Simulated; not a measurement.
Elements on the sites of an ideal fcc lattice, at a guessed lattice constant:

```
CELL_PARAMETERS angstrom
-6.45899 4.30599 2.15300
6.45899 4.30599 -2.15300
-2.15300 -4.30599 -6.45899
ATOMIC_POSITIONS crystal
Cu 0.70000 0.90000 0.60000
Cu 0.75000 0.25000 0.50000
Cu 0.80000 0.60000 0.40000
Cu 0.85000 0.95000 0.30000
Ga 0.55000 0.85000 0.90000
Ga 0.25000 0.75000 0.50000
Ga 0.40000 0.80000 0.20000
Ga 0.95000 0.65000 0.10000
Cd 0.10000 0.70000 0.80000
Cd 0.20000 0.40000 0.60000
Cd 0.65000 0.55000 0.70000
Cd 0.45000 0.15000 0.10000
Sn 0.15000 0.05000 0.70000
Sn 0.60000 0.20000 0.80000
Sn 0.35000 0.45000 0.30000
Sn 0.50000 0.50000 0.00000
Au 0.05000 0.35000 0.90000
Au 0.30000 0.10000 0.40000
Au 0.00000 0.00000 0.00000
Au 0.90000 0.30000 0.20000
```

Cell and atoms were relaxed without symmetry on coarser meshes and computed once more. Theory: DFT PBE, scalar-relativistic, plane waves, PAW.

Plane waves to 420 eV, a k mesh through Γ of 5×5×5 on the computed 20-atom cell and Gaussian smearing (0.10 eV); no spin polarisation.

The relaxation ran on 2×2×2 (shifted) k points with a smearing of 0.1 eV, from sites shaken by 0.02 Å.

Question: What does the relaxation give?

Answer: A volume of 20.02 Å³/atom and no gap on the mesh. It lies 0.02 eV/atom below the elements' standard states (static lattices, no corrections for gases). The atoms leave their sites by 0.94 Å (root mean square) and 1.71 Å at most, and the cell stretches by up to 18.4 % at fixed volume, so the lattice hasn't survived.

```
CELL_PARAMETERS angstrom
-6.42529 3.85910 2.41908
7.37210 4.79935 -1.45916
-2.89585 -5.28587 -6.66596
ATOMIC_POSITIONS crystal
Cu 0.64975 0.86809 0.50874
Cu 0.72513 0.18564 0.45033
Cu 0.68184 0.58856 0.29228
Cu 0.85053 0.94223 0.34174
Ga 0.65304 0.99726 0.09053
Ga 0.43333 0.81063 0.68233
Ga 0.36689 0.76897 0.19199
Ga 0.99089 0.62426 0.21047
Cd 0.06193 0.65915 0.82830
Cd 0.19235 0.35939 0.50413
Cd 0.66658 0.61337 0.60598
Cd 0.42496 0.16587 0.15302
Sn 0.12623 0.98100 0.66718
Sn 0.66160 0.21735 0.75405
Sn 0.20581 0.37214 0.13546
Sn 0.55836 0.53744 0.95056
Au 0.07824 0.32011 0.77402
Au 0.29473 0.06714 0.40260
Au 0.94612 0.94021 0.04924
Au 0.94514 0.49601 0.41876
```

The final mesh leaves forces up to 0.25 eV/Å and stresses up to 0.9 GPa: the relaxation ran on a coarser mesh, so the cell's shape, its bonds and its energy belong partly to that mesh.

Spin-orbit coupling is left out, which matters for the bands of heavy elements.

Cost: 2 runs of about 57 core-minutes in all (earlier runs that led there not counted), on Arm Neoverse V2 (shared hosts).